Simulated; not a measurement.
Settings compared: EuF$_{2}$

Run with:

```bash
dft run input.yaml --threads 1 --pin off --max-ram 2560MiB --backend cpu --events-out ev --progress --plain --runs-dir out
```

Input:

```yaml
crystal:
  lattice:
    - [2.94426478, 2.94426478, 0.0]
    - [-2.94426478, 2.94426478, 0.0]
    - [0.0, 0.0, 5.88852956]
  atoms:
    - { symbol: Eu, position: [0.0, 0.0, 0.0], spin: 6.8 }
    - { symbol: Eu, position: [0.5, 0.5, 0.5], spin: 6.8 }
    - { symbol: F, position: [0.5, 0.0, 0.25] }
    - { symbol: F, position: [0.0, 0.5, 0.75] }
    - { symbol: F, position: [0.5, 0.0, 0.75] }
    - { symbol: F, position: [0.0, 0.5, 0.25] }
kpoints:
  mp_grid: { grid: [4, 4, 3], shift: [0, 0, 0] }
magnetization:
  spin_polarized: true
scf:
  occupations: { method: fermi_dirac, width: 0.0532 }
hamiltonian:
  pseudopotentials: { kind: paw }
  xc: r2scan
  hubbard:
    projectors: all-electron-ortho-atomic
    sites: [{ species: Eu, l: f, u_eff: 4.19 }]
basis:
  ecutwfc: 500
output:
  forces: true
  stress: true
  eigenvalues: true
  write_density: true
  write_potential: true
  elf: true
  volumetric_format: npy
```

Origin of the cell: a known structure type with other elements, at an estimated volume, so it need not be a known compound.

Output of this run (shortened):

```
Eu: projections on atomic orbitals take those of the free atom [Kr 4d10] 4f7 5s2 5p6 5d0 6s2, of charge +0.00 (hamiltonian.pseudopotentials.projection_atoms); the dataset's partial waves leav […]
F: projections on atomic orbitals take those of the free atom [He] 2s2 2p5, of charge +0.00 (hamiltonian.pseudopotentials.projection_atoms); the dataset's partial waves leave at most 1.6e-8 o […]
Pseudopotentials: kind: paw
Pseudopotential: Eu, paw, valence charge 17, recommended cutoff 500 eV (meta_gga), Eu.paw
Pseudopotential: F, paw, valence charge 7, recommended cutoff 500 eV (meta_gga), F.paw
Functional definition: r2SCAN
  exchange = r2scan_x(k0 = k0, k1 = k1, a1 = a1)
  correlation = r2scan_c
Crystal: 6 atoms, lattice volume = 102.092 Å³
Basis set: ecut = 500 eV, 2589 PW (Γ), exchange–correlation on 128×128×180 points (64 copies of the dense FFT grid, shifted against one another)
Bands: 46, of which v1, the nominal top of the filled ones, is band 31 counted from 1 (30 counted from 0)
[… 11 lines left out …]
Initial density: superposition of atomic densities (chi_scale 0.1, normalization cell)
Starting moments: Σ|m| = 13.6 μB on 2 of 6 sites
Functional: x = r2scan, c = r2scan; τ floored in thin density (d = 2e-4 eV/Å³)
SCF iter   1: F=—  HF=-20806.533446 eV  Δρ=2.99e-1  dr2=1.30e1  dr2_τ=7.47e-1  dr2_m=6.32e1  M=14.000 μB ∫|m|=14.331 μB
SCF iter   2: F=—  HF=-20788.141530 eV  Δρ=6.45e-2  dr2=3.63e0  dr2_τ=1.58e-1  dr2_m=1.58e0  M=14.000 μB ∫|m|=14.239 μB  defer=84  κ⁻¹=1.0e0(r=1)
SCF iter   3: F=—  HF=-20794.259212 eV  Δρ=1.71e-2  dr2=5.90e-1  dr2_τ=1.77e-2  dr2_m=2.85e-2  M=14.000 μB ∫|m|=14.222 μB  defer=85  κ⁻¹=8.8e-3(r=2)
SCF iter   4: F=—  HF=-20802.227146 eV  Δρ=6.73e-3  dr2=1.15e-1  dr2_τ=7.65e-3  dr2_m=1.33e-2  M=14.000 μB ∫|m|=14.215 μB  defer=89  κ⁻¹=3.8e-3(r=3)
SCF iter   5: F=—  HF=-20807.361595 eV  Δρ=7.14e-3  dr2=1.92e-2  dr2_τ=5.92e-3  dr2_m=3.37e-2  M=14.000 μB ∫|m|=14.202 μB  defer=90
[… 6 lines left out …]
SCF iter  12: F=—  HF=-20812.214066 eV  Δρ=6.75e-5  dr2=6.58e-6  dr2_τ=4.24e-7  dr2_m=6.24e-7  M=14.000 μB ∫|m|=14.167 μB  defer=97  κ⁻¹=3.4e-5(r=7)
SCF iter  13: F=—  HF=-20812.213714 eV  Δρ=3.61e-5  dr2=1.25e-6  dr2_τ=1.56e-7  dr2_m=2.22e-7  M=14.000 μB ∫|m|=14.167 μB  defer=97  κ⁻¹=9.8e-6(r=8)
SCF iter  14: F=—  HF=-20812.213822 eV  Δρ=1.47e-5  dr2=3.23e-7  dr2_τ=2.31e-8  dr2_m=2.60e-8  M=14.000 μB ∫|m|=14.167 μB  defer=97  κ⁻¹=1.1e-5(r=8)
SCF iter  15: F=—  HF=-20812.213814 eV  Δρ=5.80e-6  dr2=6.52e-8  dr2_τ=1.11e-9  dr2_m=1.94e-9  M=14.000 μB ∫|m|=14.167 μB  κ⁻¹=9.6e-6(r=8)
SCF iter  16: F=-20812.213815 eV  HF=-20812.213814 eV  Δρ=1.30e-6  dr2=2.51e-9  dr2_τ=1.40e-10  dr2_m=1.13e-10  M=14.000 μB ∫|m|=14.167 μB
SCF 1 converged in 16 iterations: F = -20812.213815 eV  dr2 = 2.51e-9
this state was not tested for a lower state beside it, because the mixer in use, unlike msr1, does not test its closes by its own steps (another_mixer; see scf.mixing.algorithm and scf.lower_state_search)
SCF converged after 16 iterations
Magnetization: 14.0000 μB (38.0000 up, 24.0000 down)
Absolute magnetization: 14.1670 μB (∫|ρ↑−ρ↓|, with the PAW one-centre terms)
Spin contamination: 0.0180 ħ² per cell (⟨S²⟩ above its minimum at these occupations)
Per-site moments (μB) at R_I (Å): [(6.817501, 1.051796), (6.817501, 1.051796), (-0.011187, 1.051796), (-0.011187, 1.051796), (-0.011187, 1.051796), (-0.011187, 1.051796)]
Free energy (F): -20812.213815 eV
Harris-Foulkes:  -20812.213814 eV  (|F-HF|=7.29e-8)
Internal energy: -20812.213815 eV  (E = F + TS)
E sigma→0 (E₀):  -20812.213815 eV
Fermi energy:    9.935079 eV
--- Per-component energies (eV) ---
  E_band       = -168.036955
  E_kinetic    = 1528.995653
  E_local      = -6206.134328  (includes V_loc(G=0)·N_el)
  E_nonlocal   = 1261.520473
  E_hartree    = 2434.125542
  E_xc         = -657.581704
  E_vxc        = -914.197270  (∫ρ·V_xc dr)
  E_hubbard    = 0.119400  (on-site DFT+U / exact-exchange correction)
  E_vhub       = -29.130348  (the Hubbard potential's part of the band-sum identity)
  E_paw        = -13640.171766  (= ΣΔE_a)
  E_vpaw       = -737.928067  (= ΣTr[D̂ρ^β])
  E_aug_tail   = 0.004128  (compensation charges beyond the density's cutoff)
  E_vtau       = 60.584349  (kinetic-family band-sum trace: ∫τ·v_τ [+ j·A + Jᵃ·Aᵃ] dr)
  E_ewald      = -5533.527133
[… 7 lines left out …]
  atom   3  F      0.000000    -0.000000     0.000000
  atom   4  F      0.000000    -0.000000    -0.000000
  atom   5  F      0.000000     0.000000    -0.000000
  atom   6  F      0.000000     0.000000     0.000000
  max |Σ_I F_I| component: 3.47e-18 eV/Å
--- Stress (GPa, compression-positive) ---
       -2.255442       0.000000       0.000000
        0.000000      -2.255442       0.000000
        0.000000       0.000000      -2.253747
  P = ⅓ Tr σ = -2.2549 GPa (-22.549 kbar)
Occupation matrices written to <dir>
```

The same input was run again with these changes:

1. `kpoints.mp_grid.grid` [4, 4, 3] → [1, 1, 1]
2. `hamiltonian.xc` r2scan → pbesol; `hamiltonian.dispersion` default → d4
3. `hamiltonian.hubbard` { projectors: all-electron-ortho-atomic, sites: [{ species: Eu, l: f, u_eff: 4.19 }] } → { sites: [{ species: Eu, l: f, u_eff: 3.0 }], double_counting: amf }
4. `total_charge` default → -6; `scf.max_iter` default → 60

| run | end | SCF iterations | P (GPa) | max force component (eV/Å) | moment (μB) | ΔE(σ→0) (meV/atom) |
| --- | --- | --- | --- | --- | --- | --- |
| base | converged | 16 | -2.25 | 0.000 | 14.00 | 0 |
| 1 | converged | 18 | -4.03 | 0.000 | 14.00 | -0.60 |
| 2 | converged | 13 | -4.10 | 0.000 | 14.00 | – |
| 3 | converged | 20 | -2.91 | 0.000 | 14.00 | – |
| 4 | converged | 20 | – | 0.000 | 16.00 | – |

Energies are compared only where functional, datasets, charge and starting cell are the same.

Not properties of the system: run 1 (too coarse or loose: `kpoints.mp_grid.grid` = [1, 1, 1]), run 4 (a charge that the system can't hold).

Caveats of the base run: no spin-orbit coupling, though heavy elements are present; one start, so the magnetic state may not be the lowest.

Run 3: the k mesh is coarse if the cell is a metal.
Run 4: charged cell with a uniform background, whose pressure depends on convention; the k mesh is coarse if the cell is a metal.

The base run took 43 s on 1 thread of Arm Neoverse V1, with other jobs on the host, peak memory 0.7 GiB, from the program's own first density.
